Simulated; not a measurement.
**Two states of NiSb**

```
CELL_PARAMETERS angstrom
5.40231 2.70115 2.70115
2.70115 5.40231 2.70115
2.70115 2.70115 5.40231
ATOMIC_POSITIONS crystal
Ni 0.00000 0.00000 0.00000
Ni 0.50000 0.50000 0.50000
Sb 0.25000 0.25000 0.25000
Sb 0.75000 0.75000 0.75000
```

The numbers come from plane-wave PAW DFT: PBE, with U_eff = 6.69 eV on Ni d (all-electron-ortho-atomic projectors), 420 eV, 6×6×6 Γ-centred k points, fermi-dirac occupations (width 0.012 eV). Nothing was relaxed.

State A: Ni1 up, Ni2 up (collinear spin). State B: Ni1 up, Ni2 down (collinear spin).

**Question.** Compare the two self-consistent states.

**Answer.** State A is lower by 18.3 meV an atom at zero smearing.

```
state  free energy (meV/atom)  largest moment in a small sphere (μB)  net moment (μB/cell)  gap on mesh (eV)  pressure (GPa)  largest force (eV/Å)
    A                     0.0                                   0.88                  1.45             metal             2.8                  0.00
    B                    18.3                                   0.91                  0.00             metal             3.4                  0.47
```

Origin: a known structure type with other elements, at an estimated volume, so it need not be a known compound. Caveats: the k mesh is coarse if the cell is a metal.

Timing: of two timed runs behind this (inputs of 4 atoms), the shorter needed 2.9 min of wall time and the longer 3 min, on one thread (processor not recorded). The program was a development build.
